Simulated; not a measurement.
**What DFT gives for BaMnSn**

```yaml
crystal:
  lattice:
    - [4.66201, 0.00604, 0.00060]
    - [0.00604, 4.65552, -0.00246]
    - [0.00100, -0.00411, 7.84867]
  atoms:
    - { symbol: Sn, position: [0.23858, 0.20844, 0.71464] }
    - { symbol: Sn, position: [0.73663, 0.76720, 0.29584] }
    - { symbol: Mn, position: [0.79562, 0.21871, 0.49755] }
    - { symbol: Mn, position: [0.27532, 0.72369, 0.51124] }
    - { symbol: Ba, position: [0.26872, 0.26921, 0.17811] }
    - { symbol: Ba, position: [0.75956, 0.72457, 0.85126] }
```

The numbers come from plane-wave PAW DFT: PBEsol, with U_eff = 3.86 eV on Mn d (all-electron-ortho-atomic projectors), non-collinear spin, 420 eV, 4×4×3 (shifted by 0, 0.5, 0.5 steps) k points, fermi-dirac occupations (width 0.1 eV). Nothing was relaxed.

Magnetic state (reached from a saved solution, and it need not be the lowest): Mn3 along (-0.23, 0.33, 0.92), Mn4 along (0.23, -0.33, -0.92).

**Electronic structure.** It is a metal, with about 0.89 states/eV a cell as the mean within 0.25 eV of the Fermi level.
**Contacts.** Sn–Mn at 2.65 Å: least valence density 0.34 e/Å³ and ELF 0.41 there. Mn–Mn at 3.21 Å: least valence density 0.15 e/Å³ and ELF 0.36 there. Ba–Sn at 3.32 Å: least valence density 0.16 e/Å³ and ELF 0.21 there. Both are smooth PAW fields, read partly inside the augmentation spheres.
**Moments.** Mn3 4.09, Mn4 4.11 μB of spin moment in small spheres round the atoms, which read low; net size 0.01 μB a cell.
**Forces.** The largest is on Mn3: 1.26 eV/Å, components (-0.87, 0.83, 0.39). It makes 129° with the line to a nearest neighbour, Sn2 at 2.65 Å.

Origin: a cell with some sites substituted, so it need not be a known compound. Caveats: the k mesh is coarse if the cell is a metal.

The run behind this (6 atoms in its input) took 15 min of wall time on 2 threads (processor not recorded). The program was a development build.
